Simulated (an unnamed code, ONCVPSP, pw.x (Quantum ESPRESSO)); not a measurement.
# What a changed setting does to a pw.x run (fcc Zr)

Potential: optimised norm-conserving Vanderbilt (ONCV), ONCVPSP 4.0.1.1 (patched build), PBE; core [Ar] 3d10, reference 4s2 4p6 4d2 5s2; waves: 4s+5s: rc 1.95 bohr, ncon 4, nbas 8, qcut 7.3 1/bohr, 2 projectors; 4p: rc 1.85 bohr, ncon 4, nbas 9, qcut 8.4 1/bohr, 1 projector; 4d: rc 2.00 bohr, ncon 4, nbas 7, qcut 5 1/bohr, 2 projectors, debl 3.9 Ha; local part: polynomial inside 1.15 bohr (lpopt 4, dvloc0 -1 Ha); core correction: Teter function, fcfact 2.25, rcfact 1.6.

The reference run (k-mesh 13³, cutoffs 85/340 Ry, Fermi–Dirac 0.01 Ry, mixing_beta 0.4, conv_thr 1e-9, no spin) gives 0.00 GPa at 23.229 Å³/atom, where all-electron LAPW gives 0.31 GPa. This run, with its own iteration cap, changes conv_thr to 1.0, a wrong or extreme entry chosen on purpose.

```
&control
  calculation='scf', prefix='x', pseudo_dir='./', outdir='./tmp', tstress=.true., disk_io='none'
/
&system
  ibrav=0, nat=1, ntyp=1, ecutwfc=85, ecutrho=340, nbnd=14,
  occupations='smearing', smearing='fd', degauss=0.01
/
&electrons
  conv_thr=1, mixing_beta=0.4, electron_maxstep=70
/
ATOMIC_SPECIES
Zr 1.0 Zr.UPF
CELL_PARAMETERS angstrom
  0.00000000 2.26464521 2.26464521
  2.26464521 0.00000000 2.26464521
  2.26464521 2.26464521 0.00000000
ATOMIC_POSITIONS crystal
Zr 0.0000 0.0000 0.0000
K_POINTS automatic
13 13 13 0 0 0
```

```bash
pw.x < Zr.scf.in > Zr.scf.out
```

How does the run end?

It converges in 1 iterations; the free energy moves by +57.0 meV/atom and the pressure by -33.82 GPa. The result is not a property of the crystal.

```
Message from routine setup:
     using ibrav=0 with symmetry is DISCOURAGED, use correct ibrav instead
     lattice parameter (alat)  =       6.0522  a.u.
     unit-cell volume          =     156.7571 (a.u.)^3
     number of electrons       =        12.00
     number of Kohn-Sham states=           14
     kinetic-energy cutoff     =      85.0000  Ry
     charge density cutoff     =     340.0000  Ry
     scf convergence threshold =      1.0E+00
     Exchange-correlation= PBE
     number of k points=    84  Fermi-Dirac smearing, width (Ry)=  0.0100
     iteration #  1     ecut=    85.00 Ry     beta= 0.40
     the Fermi energy is    14.1777 ev
!    total energy              =     -98.88945683 Ry
     estimated scf accuracy    <       0.01492701 Ry
     smearing contrib. (-TS)   =      -0.00664654 Ry
     The total energy is F=E-TS. E is the sum of the following terms:
     one-electron contribution =     -18.01153782 Ry
     hartree contribution      =      13.54901032 Ry
     xc contribution           =     -17.28381788 Ry
     ewald contribution        =     -77.13646491 Ry
     convergence has been achieved in   1 iterations
          total   stress  (Ry/bohr**3)                   (kbar)     P=     -338.22
     Message from routine punch:
     Nothing written, as per user request (disk_io='none')
```

The run took about 16 s on one core of a shared host (Neoverse-N1, 64 threads, 124 GiB, load 54).

Quantum ESPRESSO was version 7.5.
